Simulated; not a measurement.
Computed with DFT PBE, scalar-relativistic, plane waves, PAW. Settings: cutoff 420 eV, Γ-centred meshes spaced at most about 0.3 Å⁻¹, and about 0.25 Å⁻¹ or finer for metals (2π included), Gaussian smearing. No spin polarisation.

Temperature and zero-point effects are left out.

Two forms of Hf₄Cl₃ were relaxed alike.

A.

```
CELL_PARAMETERS angstrom
3.34321 0.00000 0.00000
-1.67161 2.89531 0.00000
0.00000 0.00000 35.03646
ATOMIC_POSITIONS crystal
Hf 0.33333 0.66667 0.74847
Hf 0.33333 0.66667 0.60996
Hf 0.00000 0.00000 0.67923
Hf 0.66667 0.33333 0.25153
Hf 0.66667 0.33333 0.39004
Hf 0.00000 0.00000 0.32077
Hf 0.66667 0.33333 0.96687
Hf 0.33333 0.66667 0.03313
Cl 0.66667 0.33333 0.79927
Cl 0.66667 0.33333 0.55927
Cl 0.33333 0.66667 0.20073
Cl 0.33333 0.66667 0.44073
Cl 0.00000 0.00000 0.91635
Cl 0.00000 0.00000 0.08365
```

B.

```
CELL_PARAMETERS angstrom
3.32701 0.00000 0.00000
-1.66350 2.88127 0.00000
0.00000 0.00000 16.79139
ATOMIC_POSITIONS crystal
Hf 0.00000 0.00000 0.73108
Hf 0.00000 0.00000 0.26892
Hf 0.66667 0.33333 0.86918
Hf 0.33333 0.66667 0.13082
Cl 0.33333 0.66667 0.62442
Cl 0.66667 0.33333 0.37558
Cl 0.00000 0.00000 0.00000
```

Question: Which form is favoured at zero pressure, and by what margin per atom?

Answer: A is lower, by 170 meV/atom. A has space group P-3m1 (No. 164), 24.2 Å³/atom and no gap on its mesh; B has space group P-3m1 (No. 164), 23.0 Å³/atom and no gap. Counting Cl atoms around Hf (those within 1.25 times the shortest such distance or 1.15 times the sum of covalent radii; a plus sign parts nearer from farther groups; the shortest distance is added where it is long for a bond; a slash parts the counts of unlike sites), A has Hf 3/6+6 from 4.6 Å and B has Hf 3. Both come from invented guesses. The lowest form computed isn't among them: it has space group P-3m1 (No. 164), 24.4 Å³/atom and lies 11 meV/atom below the best shown.

No dispersion correction is applied, so the spacing and binding between layers, chains or molecules are poorly described (P-3m1 at 24.2 Å³/atom, P-3m1 at 23.0 Å³/atom), and this can change margins and order among such cells. These runs have no spin–orbit coupling, which can matter for Hf. In P-3m1 at 23.0 Å³/atom an odd number of electrons in the primitive cell allows no gap without spin; a larger cell or a magnetic state could open one. A magnetic state wasn't ruled out in cells without spin, among them P-3m1 at 23.0 Å³/atom. Cells relaxed within their symmetry can be saddle points. Some candidate types were left out of the draw beforehand, so a known form may be missing.
